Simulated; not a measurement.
Energy ranking of Tb4S structures

All numbers below come from DFT PBE, scalar-relativistic, plane waves, PAW, and for the lanthanide a 4f-in-core norm-conserving potential. All cells share a 690 eV cutoff and Γ-centred k meshes spaced at most about 0.3 Å⁻¹ (about 0.25 or finer for metals, 2π included). No spin polarisation.

The zero of energy is the elements' standard structures at the same level; no fitted shifts are applied.

These are static total energies at zero pressure. Only the structures computed here compete, so a lower one can exist. The reference form of S is held partly by dispersion forces, which this level lacks.

Invented guesses were relaxed alike, and ends that match in structure were merged. ΔE counts from the first row. Coordination counts Tb atoms around S (those within 1.25 times the shortest such distance or 1.15 times the sum of covalent radii, 1.27 where that leaves under three; a plus sign parts nearer from farther groups; the shortest distance is added where it exceeds 1.18 times the sum of covalent radii). The ends were matched against large subsets of the Crystallography Open Database and the Materials Project, so a missing match doesn't prove that a structure is unreported.

| # | reached from | type and space group | atoms | Å³/atom | coordination | ΔE (meV/atom) | gap on mesh (eV) | in databases |
| --- | --- | --- | --- | --- | --- | --- | --- | --- |
| 1 | random cell | Pm-3m (No. 221) | 5 | 30.0 | S 6 | 0 | 0.00 | no match |
| 2 | SnI4 type (P-43m) | P-43m (No. 215) | 5 | 33.6 | S 4 | 331 | 0.00 | no match |
| 3 | Hg4Pt type (Im-3m) | Im-3m (No. 229) | 5 | 28.7 | S 8 | 405 | 0.00 | no match |
| 4 | random cell | I4/mmm (No. 139) | 5 | 34.0 | S 4 | 766 | 0.00 | no match |
| 5 | random cell | F-43m (No. 216) | 5 | 36.7 | S 12 from 3.7 Å | 1386 | 0.00 | no match |
| 6 | random cell | Pm-3m (No. 221) | 5 | 34.3 | S 12+8 from 3.9 Å | 1482 | 0.00 | no match |

The lowest: Space group Pm-3m (No. 221), cubic, a = 5.314 Å. Around Tb on a site of symmetry 4/mmm lie 2 S at 2.66 Å and 12 Tb at 3.76 Å; Tb on a site of symmetry m-3m is surrounded by 12 Tb at 3.76 Å; S has 6 Tb at 2.66 Å. Its energy over the elements is −0.65 eV/atom. A negative formation energy is needed for stability but isn't enough: competing phases decide. An observed structure of this formula, if there is one, may be missing.

```xyz
5
Lattice="5.3145 0.0000 0.0000 0.0000 5.3145 0.0000 0.0000 0.0000 5.3145" Properties=species:S:1:pos:R:3 pbc="T T T"
Tb    2.6572    0.0000    0.0000
Tb    0.0000    2.6572    0.0000
Tb    0.0000    0.0000    2.6572
Tb    2.6572    2.6572    2.6572
S     0.0000    0.0000    0.0000
```

The second: Space group P-43m (No. 215), cubic, a = 5.519 Å. Tb is surrounded by 1 S at 2.57 Å, 3 Tb at 3.61 Å, 6 Tb at 3.91 Å and 3 Tb at 4.19 Å; around S lie 4 Tb at 2.57 Å. Counting Tb atoms around S, the first has S 6 and the second has S 4. Cells relaxed within their symmetry can be saddle points. Some types were kept out of the candidates beforehand, so the set may lack a known form.

The lanthanide is trivalent by construction, without f bands, f moments or other valences. The reference runs of the other elements, and any phases without the lanthanide, used 420 eV, which shifts energies against them by under 10 meV/atom. The lanthanide's reference is the lowest of its hcp, dhcp and fcc cells.
